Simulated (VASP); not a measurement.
Write the native input for VASP 6.6.1 that does the following.

```
Task                   : single point
Functional             : PBE
Dispersion             : D3(BJ)
Potentials or basis    : VASP PAW PBE potentials, release 64 (Zr_sv, Se)
Cutoff                 : 520 eV
k mesh                 : 12 × 12 × 1
Occupations            : gaussian, width 0.02 eV
Spin                   : no spin polarisation
Dipole correction      : yes
Further INCAR settings : ALGO = Fast; EDIFF = 1e-06; NBANDS = 19
```

The structure of ZrSe2 lies in POSCAR:

```
ZrSe2
1.0
    3.5670000000      0.0000000000      0.0000000000
   -1.7835000000      3.0891126153      0.0000000000
    0.0000000000      0.0000000000     32.0000000000
Zr Se
1 2
Direct
    0.0000000000      0.0000000000      0.5000000000
    0.3333333333      0.6666666667      0.5519687500
    0.6666666667      0.3333333333      0.4480312500
```

The cell was built by a generator and needn't be a form met in nature.

One way to write it, as run:

INCAR

```
SYSTEM = ZrSe2
ALGO = Fast ; DIPOL = 0.5 0.5 0.500
EDIFF = 1E-6 ; ENCUT = 520
GGA = PE ; IDIPOL = 3
ISIF = 2 ; ISMEAR = 0
IVDW = 12 ; LASPH = .TRUE.
LCHARG = .FALSE. ; LDIPOL = .TRUE.
LREAL = .FALSE. ; LWAVE = .FALSE.
NBANDS = 19 ; NELM = 60
PREC = Accurate ; SIGMA = 0.02
```

KPOINTS

```
k-points
0
G
  12 12 1
  0 0 0
```

Potentials or basis: VASP PAW PBE potentials, release 64 (Zr_sv, Se).

Run with:

```sh
$ cat potpaw_PBE.64/Zr_sv/POTCAR potpaw_PBE.64/Se/POTCAR > POTCAR
$ mpirun -np 1 vasp_std > vasp.out
```

It gave:

```json
{"Largest force": "0.211 eV/Å", "Band gap on the k mesh": "none (metal or under the smearing width)", "Dispersion energy per atom": "-0.299 eV"}
```

Wall time 2.7 min on 1 thread of AMD EPYC 9R14 (Zen 4) (shared host), peak memory 0.48 GiB.
